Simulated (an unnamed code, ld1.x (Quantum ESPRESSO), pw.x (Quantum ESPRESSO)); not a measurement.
## pw.x on diamond Tl: one setting changed

Potential: norm-conserving Troullier–Martins (Kleinman–Bylander form), ld1.x (Quantum ESPRESSO) 7.5, PBE; core [Xe] 4f14, reference 5d10 6s2 6p1; waves: 6p (bound): rc 2.90 bohr; 5d (bound): rc 1.25 bohr; 6s (bound): rc 1.75 bohr; local part: the s channel; core correction: Bessel-smoothed model core, default radius (core density twice the valence density).

The reference run (k-mesh 8³, cutoffs 120/480 Ry, Fermi–Dirac 0.01 Ry, mixing_beta 0.4, conv_thr 1e-9, no spin) gives 0.11 GPa at 45.509 Å³/atom, where all-electron LAPW gives -0.01 GPa. This run, with its own iteration cap, changes ecutrho/ecutwfc to 1, a wrong or extreme entry chosen on purpose.

```
&control
  calculation='scf', prefix='x', pseudo_dir='./', outdir='./tmp', tstress=.true., disk_io='none'
/
&system
  ibrav=0, nat=2, ntyp=1, ecutwfc=120, ecutrho=120, nbnd=22,
  occupations='smearing', smearing='fd', degauss=0.01
/
&electrons
  conv_thr=1e-09, mixing_beta=0.4, electron_maxstep=70
/
ATOMIC_SPECIES
Tl 1.0 Tl.UPF
CELL_PARAMETERS angstrom
  0.00000000 3.57025386 3.57025386
  3.57025386 0.00000000 3.57025386
  3.57025386 3.57025386 0.00000000
ATOMIC_POSITIONS crystal
Tl 0.0000 0.0000 0.0000
Tl 0.2500 0.2500 0.2500
K_POINTS automatic
8 8 8 0 0 0
```

```bash
pw.x < Tl.scf.in > Tl.scf.out
```

**Question.** How does the run end?

**Answer.** It stops with "set_cutoff: ecutrho <= ecutwfc?!?".

```
Error in routine set_cutoff (1):
     ecutrho <= ecutwfc?!?
```

The run took about 0.5 s on one core of a shared host (Intel(R) Xeon(R) 6975P-C, 192 threads, 1512 GiB, load 92).
